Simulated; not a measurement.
MgF2 (2H monolayer), relaxed with r2SCAN. In-plane lattice: a = 2.937 Å, b = 2.937 Å, γ = 120.0°; thickness between the outer nuclei 2.25 Å. Around Mg lie 6 F at 2.04 Å; around F lie 3 Mg at 2.04 Å.

```yaml
crystal:
  lattice:
    - [2.93740, 0.00000, 0.00000]
    - [-1.46870, 2.54387, 0.00000]
    - [0.00000, 0.00000, 28.41647]
  atoms:
    - { symbol: Mg, position: [0.33333, 0.66667, 0.31672] }
    - { symbol: F, position: [0.66667, 0.33333, 0.35632] }
    - { symbol: F, position: [0.66667, 0.33333, 0.27712] }
```
Two periodic directions, a and b.

4 runs of the program on this cell differ in the functional (and in the settings that go with it). Levels are in eV from each run's valence top; v1 is the last filled band, c1 the first empty one.

Run A, mean stress -1.7 N/m (compression positive):
```tsv
point	v2	v1	c1	c2
Γ	-0.71	-0.32	5.84	9.22
M	-1.10	-0.03	8.98	12.41
K	-1.91	0.00	9.46	13.40
```

Run B, mean stress +2.0 N/m (compression positive):
```tsv
point	v2	v1	c1	c2
Γ	-0.70	-0.31	6.06	9.11
M	-1.09	-0.03	9.27	12.71
K	-1.86	0.00	9.76	13.76
```

Run C, mean stress -0.8 N/m (compression positive):
```tsv
point	v2	v1	c1	c2
Γ	-0.64	-0.29	9.63	12.44
M	-1.06	-0.03	12.86	16.84
K	-1.86	0.00	13.37	18.03
```

Run D, mean stress +0.4 N/m (compression positive):
```tsv
point	v2	v1	c1	c2
Γ	-0.64	-0.30	9.04	11.79
M	-1.06	-0.03	12.32	16.02
K	-1.87	0.00	12.83	17.18
```

Task: Match the runs to LDA, PBE, PBE0, r2SCAN0.

Result: A is LDA, B is PBE, C is r2SCAN0, D is PBE0. In order of the gap: LDA 5.84, PBE 6.06, PBE0 9.04, r2SCAN0 9.63 eV.

These are computed values for a spin-unpolarised cell that may be hypothetical; none is a measurement.

The program warns that its thresholds are loose for a hybrid's stress.

The meshes of the hybrids are coarse, so their gaps aren't converged to the digits shown.

Wall time of the runs with 3 atoms in the input: LDA single point, 4.1 s on 2 threads; PBE band structure, 5.3 s on 2 threads; r2SCAN relaxation, 18 s on one NVIDIA H100 GPU, with 2 threads; PBE0 single point, 48 s on one NVIDIA H100 GPU, with 2 threads; r2SCAN0 single point, 80 s on one NVIDIA H100 GPU, with 2 threads; PBE relaxation, 83 s on one NVIDIA H100 GPU, with 2 threads. They ran on 2 threads of AMD EPYC 7R13 (Zen 3), plus one NVIDIA H100 GPU for 4 of the runs. The times give a sense of scale, and aren't a controlled comparison. The hosts were shared, and the program was a development build.
